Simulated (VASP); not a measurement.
# CrO₂: magnetic anisotropy, by functional

CrO₂, P-42_1m (no. 113), 6 atoms in the cell.

| Functional | Largest energy difference between the axes (meV per magnetic atom) | Spin moment (muB per cell) | Time (s) |
|---|---|---|---|
| PBE | 0.05 | 0.00 | 202 |
| LDA | 0.10 | 0.00 | 159 |

Limits: Only antiparallel moments were run, and another order may be the real one; the mesh and smearing weren't varied, so small differences aren't settled; the dipole interaction of the moments (shape anisotropy) isn't included.

## Input of the first row

INCAR.step1:
```
ALGO = Normal ; EDIFF = 1E-8
ENCUT = 450 ; GGA = PE
GGA_COMPAT = False ; ISMEAR = 0
ISPIN = 2 ; ISYM = 2
LASPH = True ; LCHARG = True
LMAXMIX = 4 ; LORBIT = 11
LREAL = False ; LWAVE = False
MAGMOM = 4 -4 0 0 0 0 ; NBANDS = 36
NELM = 200 ; PREC = Accurate
SIGMA = 0.05
```

INCAR.step2:
```
ALGO = Normal ; EDIFF = 1E-8
ENCUT = 450 ; GGA = PE
GGA_COMPAT = False ; ICHARG = 11
ISMEAR = 0 ; ISYM = 2
LASPH = True ; LCHARG = False
LMAXMIX = 4 ; LORBIT = 11
LORBMOM = True ; LREAL = False
LSORBIT = True ; LWAVE = False
MAGMOM = 0 0 4 0 0 -4 0 0 0 0 0 0 0 0 0 0 0 0 ; NBANDS = 72
NELM = 200 ; PREC = Accurate
SAXIS = 0 0 1 ; SIGMA = 0.05
```

INCAR.step3, as INCAR.step2 but for:
```
- SAXIS = 0 0 1
+ SAXIS = 1 0 0
```

KPOINTS:
```
k-points
0
Gamma
  6 6 8
```

POSCAR:
```
CrO2
1.0
    4.4713430006      0.0000000000      0.0000000000
    0.0000000000      4.4713430006      0.0000000000
    0.0000000000      0.0000000000      2.9951760000
Cr O
2 4
Direct
    0.5000000000      0.0000000000      0.7615495000
    0.0000000000      0.5000000000      0.2384505000
    0.7982930000      0.7017070000      0.7463765000
    0.2017070000      0.2982930000      0.7463765000
    0.2982930000      0.7982930000      0.2536235000
    0.7017070000      0.2017070000      0.2536235000
```

Commands (each step's output is kept before the next begins):
```
cat potpaw_PBE.64/Cr_pv/POTCAR potpaw_PBE.64/O/POTCAR > POTCAR
cp INCAR.step1 INCAR
mpirun -np 4 vasp_std > vasp.out
cp INCAR.step2 INCAR
mpirun -np 4 vasp_ncl > vasp.out
cp INCAR.step3 INCAR
mpirun -np 4 vasp_ncl > vasp.out
```

Changes of the last row against the first:
```
(all steps)
- GGA = PE
+ GGA = CA
+ VOSKOWN = 1
- cat potpaw_PBE.64/Cr_pv/POTCAR potpaw_PBE.64/O/POTCAR > POTCAR
+ cat potpaw_LDA.64/Cr_pv/POTCAR potpaw_LDA.64/O/POTCAR > POTCAR
```

VASP 6.6.1 took 202 s on 4 cores (Intel Xeon 6975P-C (Granite Rapids)), a shared host.
